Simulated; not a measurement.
# YSi2 (MoSi2 type): how the settings move a single-point run

Question: which choices in the input matter for YSi2 (MoSi2 type)?

Method: reference: DFT PBE, scalar-relativistic, plane waves, PAW.

1 further run of the same task is left out (it didn't finish).

## Step 1: The system as given

The structure is tetragonal, space group I4/mmm (No. 139). The conventional cell has a = 3.393 Å, b = 3.393 Å, c = 9.956 Å, α = 90.00°, β = 90.00°, γ = 90.00°. Y (site symmetry 4/mmm) has 10 Si at 2.95 to 3.14 Å as nearest neighbours. Around Si (site symmetry 4mm) lie 4 Si at 2.57 Å and 5 Y at 2.95 to 3.14 Å.

As a file:

```cif
data_structure
_symmetry_space_group_name_H-M 'P 1'
_symmetry_Int_Tables_number 1
_cell_length_a 5.5260
_cell_length_b 5.5260
_cell_length_c 5.5260
_cell_angle_alpha 144.244
_cell_angle_beta 144.244
_cell_angle_gamma 51.463
_cell_volume 57.30
loop_
_atom_site_label
_atom_site_type_symbol
_atom_site_fract_x
_atom_site_fract_y
_atom_site_fract_z
_atom_site_occupancy
Y1 Y 0.00000 0.00000 0.00000 1
Si1 Si 0.29628 0.29628 0.00000 1
Si2 Si 0.70372 0.70372 0.00000 1
```

## Step 2: Reference

The input, input.yaml:

```yaml
crystal:
  lattice:
    - [-1.6964299788, 1.6964299788, 4.9779996051]
    - [1.6964299788, -1.6964299788, 4.9779996051]
    - [1.6964299788, 1.6964299788, -4.9779996051]
  atoms:
    - { symbol: "Y", position: [0.0, 0.0, 0.0] }
    - { symbol: Si, position: [0.2962824567, 0.2962824567, 0.0] }
    - { symbol: Si, position: [0.7037175433, 0.7037175433, 0.0] }
basis:
  ecutwfc: 420
  ecutrho_ratio: 4
kpoints:
  mp_grid: { grid: [14, 14, 14] }
  band_path:
    path:
      - [[0.0, 0.0, 0.0], [0.0, 0.0, 0.5], [0.25, 0.25, 0.25], [0.0, 0.5, 0.0], [0.0, 0.0, 0.0], [0.5, 0.5, -0.5], [0.27903369, 0.72096631, -0.27903369]]
      - [[-0.27903369, 0.27903369, 0.27903369], [0.0, 0.0, 0.0]]
      - [[0.0, 0.0, 0.5], [-0.05806737, 0.05806737, 0.5]]
      - [[0.5, 0.5, -0.05806737], [0.5, 0.5, -0.5]]
    npoints: 14
hamiltonian:
  xc: pbe
scf:
  occupations: { method: gaussian, width: 0.05 }
  n_extra_bands: 12
output:
  forces: true
  stress: true
  eigenvalues: true
  populations: true
  dos: { projected: true, de: 0.02, nscf_kmesh: { grid: [21, 21, 21] } }
  bader: true
  write_density: true
  write_potential: true
  elf: true
  volumetric_format: npy
```

Started as:

```sh
$ dft run input.yaml --threads 2 --pin off --max-ram 2662MiB --backend cpu --events-out ev --progress --plain --runs-dir out
```

## Step 3: Changed: ecutwfc 700 eV

The input, input.yaml:

```yaml
crystal:
  lattice:
    - [-1.6964299788, 1.6964299788, 4.9779996051]
    - [1.6964299788, -1.6964299788, 4.9779996051]
    - [1.6964299788, 1.6964299788, -4.9779996051]
  atoms:
    - { symbol: "Y", position: [0.0, 0.0, 0.0] }
    - { symbol: Si, position: [0.2962824567, 0.2962824567, 0.0] }
    - { symbol: Si, position: [0.7037175433, 0.7037175433, 0.0] }
basis:
  ecutwfc: "700 eV"
  ecutrho_ratio: 4
kpoints:
  mp_grid: { grid: [14, 14, 14] }
hamiltonian:
  xc: pbe
scf:
  occupations: { method: gaussian, width: 0.05 }
output:
  forces: true
  stress: true
```

## Step 4: Variant: occupations.method tetrahedron_uncorrected, width left out

The input, input.yaml:

```yaml
crystal:
  lattice:
    - [-1.6964299788, 1.6964299788, 4.9779996051]
    - [1.6964299788, -1.6964299788, 4.9779996051]
    - [1.6964299788, 1.6964299788, -4.9779996051]
  atoms:
    - { symbol: "Y", position: [0.0, 0.0, 0.0] }
    - { symbol: Si, position: [0.2962824567, 0.2962824567, 0.0] }
    - { symbol: Si, position: [0.7037175433, 0.7037175433, 0.0] }
basis:
  ecutwfc: 420
  ecutrho_ratio: 4
kpoints:
  mp_grid: { grid: [14, 14, 14] }
hamiltonian:
  xc: pbe
scf:
  occupations: { method: tetrahedron_uncorrected }
output:
  forces: true
  stress: true
  write_density: true
  write_potential: true
  elf: true
  volumetric_format: npy
```

## Step 5: Changing settings: hubbard.sites [{species: Y, l: d, u_eff: 6.0}], hubbard.double_counting fll, scf.algorithm density_mixing

The input, input.yaml:

```yaml
crystal:
  lattice:
    - [-1.6964299788, 1.6964299788, 4.9779996051]
    - [1.6964299788, -1.6964299788, 4.9779996051]
    - [1.6964299788, 1.6964299788, -4.9779996051]
  atoms:
    - { symbol: "Y", position: [0.0, 0.0, 0.0] }
    - { symbol: Si, position: [0.2962824567, 0.2962824567, 0.0] }
    - { symbol: Si, position: [0.7037175433, 0.7037175433, 0.0] }
basis:
  ecutwfc: 420
  ecutrho_ratio: 4
kpoints:
  mp_grid: { grid: [14, 14, 14] }
hamiltonian:
  xc: pbe
  hubbard: { sites: [{ species: "Y", l: d, u_eff: 6.0 }], double_counting: fll }
scf:
  occupations: { method: gaussian, width: 0.05 }
  algorithm: density_mixing
output:
  forces: true
  stress: true
  write_density: true
  write_potential: true
  elf: true
  volumetric_format: npy
```

## Step 6: Changing settings: dispersion d3bj

The input, input.yaml:

```yaml
crystal:
  lattice:
    - [-1.6964299788, 1.6964299788, 4.9779996051]
    - [1.6964299788, -1.6964299788, 4.9779996051]
    - [1.6964299788, 1.6964299788, -4.9779996051]
  atoms:
    - { symbol: "Y", position: [0.0, 0.0, 0.0] }
    - { symbol: Si, position: [0.2962824567, 0.2962824567, 0.0] }
    - { symbol: Si, position: [0.7037175433, 0.7037175433, 0.0] }
basis:
  ecutwfc: 420
  ecutrho_ratio: 4
kpoints:
  mp_grid: { grid: [14, 14, 14] }
hamiltonian:
  xc: pbe
  dispersion: d3bj
scf:
  occupations: { method: gaussian, width: 0.05 }
output:
  forces: true
  stress: true
```

Q: Predict the outcome of this session. Wanted: for each run, ending; energy change; pressure; gap; force.

**Answer**, as computed:

```tsv
run	ending	energy change	pressure (GPa)	gap (eV)	force (eV/Å)	cycles	time
reference	converged	0	0.0	0.00	0.00	6	36 s
1: ecutwfc 700 eV	converged	-0.2 meV/atom	0.0	0.00	0.00	6	9 s
2: occupations.method tetrahedron_uncorrected, width left out	converged	+12.1 meV/atom (σ→0)	0.1	0.00	0.02	6	6.1 s
3: hubbard.sites [{species: Y, l: d, u_eff: 6.0}], hubbard.double_counting fll, scf.algorithm density_mixing	converged	+1.65 eV/atom (U changed: no physical gain or loss)	7.8	0.00	0.37	9	11 s
4: dispersion d3bj	converged	-405.6 meV/atom (offset of the dispersion model)	-3.4	0.00	0.00	6	4.4 s
```

Times don't compare one to one where runs were asked for different outputs or read a saved state (see the inputs); cycles may leave out searches for a lower state.

Residual by cycle in the longest SCF loop of each run; runs are numbered as in the table. The quantity is the density residual dr2, in eV.

```tsv
cycle	reference	run 1	run 2	run 3	run 4
1	0.0151	0.0157	0.0197	1.44	0.0157
2	0.00369	0.00352	0.00363	0.43	0.00351
3	6.5e-5	7.9e-5	1.2e-4	0.0488	8.0e-5
4	2.4e-6	2.6e-6	3.3e-6	0.00231	2.6e-6
5	1.1e-7	6.7e-8	1.1e-7	3.5e-4	6.7e-8
6	2.2e-9	1.0e-9	1.9e-9	5.3e-6	1.0e-9
7	-	-	-	1.2e-6	-
8	-	-	-	1.5e-7	-
9	-	-	-	1.9e-9	-
```

A changed U is a change of model: its shifts are not errors of convergence.

Time and hardware: 5 timed runs behind this (inputs of 3 atoms) took 4.4 to 36 s of wall time each (median 9 s), on 2 threads of Arm Neoverse V2. Among them: PBE single point, 36 s. The hosts were shared, so the times are rough. The program was a development build.
